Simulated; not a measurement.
**Equation of state of niobium, omega (AlB2-type)**

Method: DFT, revPBE, plane waves (420 eV) with PAW, scalar-relativistic. The PAW files were generated under PBE, with cores re-solved for the functional.

The cell is scaled uniformly from the relaxed one, with fractional coordinates and shape fixed. Energies are extrapolated to zero smearing, pressures are those at the given smearing. Magnetic state: spin not included.

```tsv
V (Å³/atom)	E − E₀ (meV/atom)	P (GPa)
16.486	160.5	25.79
17.236	65.8	15.47
17.985	14.9	7.00
18.734	0.0	0.02
19.484	14.7	-5.73
20.233	53.9	-10.47
20.982	113.2	-14.38
```

Q: Fit a third-order Birch-Murnaghan equation.

A: V₀ = 18.71 Å³/atom, B₀ = 159 GPa, B₀′ = 3.8.

Timing: 7 timed runs behind this (revPBE equation of state) needed 2.3 to 2.6 s of wall time each (median 2.5 s), on 2 threads of Arm Neoverse V1. Shared hosts; development build.
